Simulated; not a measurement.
Relaxed sheet of NbTe$_{2}$ (a trial structure of the 1T type):

```
Nb Te
1.0
     3.59420    0.00000    0.00000
    -1.79710    3.11267    0.00000
     0.00000    0.00000   32.00000
Nb Te
1 2
Direct
  0.00000 0.00000 0.50000
  0.33333 0.66667 0.55864
  0.66667 0.33333 0.44136
```

Level of theory: DFT PBE+D3(BJ), scalar-relativistic, plane waves, PAW. Plane waves to 420 eV, a k mesh through Γ of 15×15×1 on the computed 3-atom cell and Gaussian smearing (0.10 eV); no spin polarisation. The sheet is isolated along c (Coulomb cut-off).

Atoms relax at each strain; stress is positive in compression. Unstrained: gap none (metal or semimetal), thickness 3.753 Å.

Q: How does it respond to biaxial strain of -4, -2, +2, +4, +7 %?

A:
```csv
strain (%),ΔE (meV/cell),σxx (N/m),σyy (N/m),gap,thickness (Å)
-4,101.4,3.79,3.79,none (metal or semimetal),3.885
-2,23.0,1.77,1.77,none (metal or semimetal),3.816
+2,21.1,-1.36,-1.36,none (metal or semimetal),3.686
+4,78.0,-2.49,-2.49,none (metal or semimetal),3.622
+7,221.1,-3.88,-3.88,none (metal or semimetal),3.525
```

Spin-orbit coupling is left out, which matters for the bands of heavy elements.

Wall times with 3 atoms in the input, where recorded: PBE+D3(BJ) relaxation (5 runs), 59 to 80 s each; PBE+D3(BJ) cell relaxation, 86 s. They ran on one thread (processor not recorded). The times give a sense of scale, and aren't a controlled comparison. The program was a development build.
